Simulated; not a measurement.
A C vacancy in 4H-SiC, 191 atoms, charge +2 (h site)

All numbers come from an electronic-structure code (PAW, plane waves, no spin–orbit coupling) at the single k point (¼, ¼, ¼) without its symmetry partners. The atoms were relaxed with PBEsol in a fixed cell; other functionals are single points on those atoms unless said otherwise. The valence top and gap of the host come from its small cell on a dense mesh, with the band extrema sought between the mesh points, lined up by the mean potential, PBEsol gap 2.12 eV, r²SCAN gap 2.60 eV. The charge correction uses an assumed dielectric constant of 9.7.

Cell: a = 12.312 Å, b = 15.994 Å, c = 10.076 Å, α = 90.00°, β = 90.00°, γ = 90.00°.

Nearest atoms after relaxation, from the placed atom (for vacancies from the middle of the vacant sites): Si at 1.99 Å, Si at 1.99 Å, Si at 2.00 Å, Si at 2.00 Å, C at 3.06 Å, C at 3.06 Å, C at 3.06 Å, C at 3.07 Å.

Chemical potentials μ are those of reference phases of the elements at zero temperature by the same functional (the usual solids, diamond for C, grey Sn, and the molecules H2, N2, O2, F2, Cl2, Br2 and S8).

```csv
functional,E(defect) − E(host) − Σ nμ + q·E_VBM (eV),monopole (eV),alignment (eV),formation energy at E_F = VBM (eV),moment (μB),"wall time, shared host"
PBEsol,1.75,0.63,-0.17,2.21,0.0,22 s on NVIDIA GB300 (relaxation)
r²SCAN,2.02,0.63,-0.15,2.50,0.0,21 s on NVIDIA GB300
```

r²SCAN one-electron levels near the gap (the ten most localised at most), from the host's valence top, not corrected for the charge's images:

```
level (eV)  spin  filling  atoms sharing it  element of the atom with most weight
     -0.18    up     1.00             102.9                                spread
     -0.18  down     1.00             102.9                                spread
     -0.08    up     1.00             123.1                                spread
     -0.08  down     1.00             123.1                                spread
      1.87    up     0.00              10.0                                    Si
      1.87  down     0.00              10.0                                    Si
      2.11    up     0.00              11.6                                    Si
      2.11  down     0.00              11.6                                    Si
      2.17    up     0.00              11.8                                    Si
      2.17  down     0.00              11.8                                    Si
```

All elements are taken at their own reference at once; growth conditions shift these energies, within the limits that competing phases set.

One k point and a cell of this size can leave errors of several tenths of an eV in such numbers.
